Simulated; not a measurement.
## LuAu (CsCl-type structure)

Method: r²SCAN, scalar-relativistic; no spin polarisation; PAW, 500 eV, 10×10×10 k-mesh, Gaussian smearing of 0.05 eV; PAW files: the program's generated set soft_2.

```xyz
2
Lattice="3.5053 0.0000 0.0000 0.0000 3.5053 0.0000 0.0000 0.0000 3.5053" Properties=species:S:1:pos:R:3 pbc="T T T"
Lu    0.0000    0.0000    0.0000
Au    1.7527    1.7527    1.7527
```

The start was a prototype's sites filled with these elements; the Crystallography Open Database holds the compound in this structure.

The cell is relaxed to zero pressure at this level.

Path: Γ–X–M–Γ–R–X | R–M, with Γ = (0.000, 0.000, 0.000), X = (0.000, 0.500, 0.000), M = (0.500, 0.500, 0.000), R = (0.500, 0.500, 0.500) in reciprocal vectors of the calculation's cell.

**Question.** Is it a metal or an insulator, and if it has a gap, where are the band edges on this path?

**Answer.** A metal: bands cross the Fermi level.

Bands as a text map, energy in eV from the Fermi level (dashes), each leg drawn with the same width:
```
  4.86 | ** * *******   **    *       *   **      *  
  4.57 |   *         ***    *          * *         **
  4.29 |               *    *     *   ***       *    
  4.00 |  *         *                   *      *     
  3.71 |                *     **                     
  3.43 |           *       *     *                   
  3.14 |   *             **     * *   **        *    
  2.86 |          *                      *     *     
  2.57 |    *              *                     *   
  2.29 |     *   *               *        *          
  2.00 |      ***   *******    *        *  *      ***
  1.71 |         * *            *  *      *          
  1.43 |***       *        *****     *   *    *      
  1.14 |   *       *      **    *        *           
  0.86 |   **    *       *              *            
  0.57 |     ****   *     *         *     ****       
  0.29 |                *        *                   
  0.00 |-------------*-*---------------*-------------
 -0.29 |    *         ** *                        ***
 -0.57 |             *  *         *              *   
 -0.86 |                              *              
 -1.14 |            *                           *    
 -1.43 |     *                     * ***       *     
 -1.71 |                            **      ***      
 -2.00 |           *                    *     *      
 -2.29 |                             *         *     
 -2.57 |      *   *                *            **   
 -2.86 |             **               *  *        ***
        Γ      X      M      Γ      R      XR       M
```

For elements this heavy, spin–orbit coupling would shift levels and gaps; it isn't included here.

Cost: the r2SCAN single point behind this (2 atoms in its input) took 18 s (wall time) on 2 threads of Arm Neoverse V2, with a peak memory of 0.48 GiB. Launch command: `dft run input.yaml --threads 2 --pin off --max-ram 2662MiB --backend cpu --events-out ev --progress --plain --runs-dir out`. The host was shared, so the time is rough. The program was a development build.
